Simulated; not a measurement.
**TlCl (rocksalt): gap against strain (uniaxial along x, other directions held)**

TlCl in the rocksalt structure, relaxed with r2SCAN, then strained (uniaxial along x, other directions held; changes of length per length, axes as in the cell below) with the atoms relaxed again within the symmetry that is left. Space group Fm-3m (No. 225), cubic; conventional cell a = 6.433 Å, 33.27 Å³ an atom. Tl is surrounded by 6 Cl at 3.22 Å; Cl is surrounded by 6 Tl at 3.22 Å. Simulation only: spin-unpolarised, and no claim that this is the phase found in nature.

```xyz
2
Lattice="0.0000 3.2164 3.2164 3.2164 0.0000 3.2164 3.2164 3.2164 0.0000" Properties=species:S:1:pos:R:3 pbc="T T T"
Tl    0.0000    0.0000    0.0000
Cl    3.2164    3.2164    3.2164
```

Gaps are the least over each mesh (PBE 8×8×8, r2SCAN 8×8×8, HSE06 6×6×6 when unstrained) and the special points, which keep their unstrained names; stress is the change from the unstrained cell, compression positive.

```
strain (%)  gap, PBE (eV)  gap, r2SCAN (eV)  gap, HSE06 (eV)  edges, HSE06  stress along the strain, r2SCAN (GPa)  energy rise, r2SCAN (meV/atom)
      -4.2          2.227             2.521            2.948             L                                  +2.74                            11.1
     -3.61          2.257             2.553                –             –                                  +2.26                             8.0
     -2.13          2.326             2.625            3.062             L                                  +1.20                             2.7
       0.0          2.408             2.712            3.158             L                                   0.00                             0.0
      +3.9          2.520             2.830            3.293             L                                  -1.41                             6.0
```

Between zero and the nearest strains the slope of the HSE06 gap against strain is +0.045 eV per percent for negative and +0.034 for positive strain.

Spin-orbit coupling is left out; in compounds of Pb, Bi, Tl or Hg it can lower a gap by up to about 1 eV, split its edges or invert the bands.

The meshes of the hybrids are coarse, so their gaps aren't converged to the digits shown.

Wall time of the runs with 2 atoms in the input: PBE single point (5 runs), 0.94 to 7.9 s each; r2SCAN single point (5 runs), 2.4 to 21 s each; HSE06 single point (4 runs), 29 s to 5.2 min each. They ran on 2 to 4 threads (processor not recorded). Launch command of the longest: `dft run input.yaml --threads 2 --pin off --max-ram 2211MiB --backend cpu --events-out ev --progress --plain --runs-dir out`. Each time covers all that its run computed. The program was a development build.
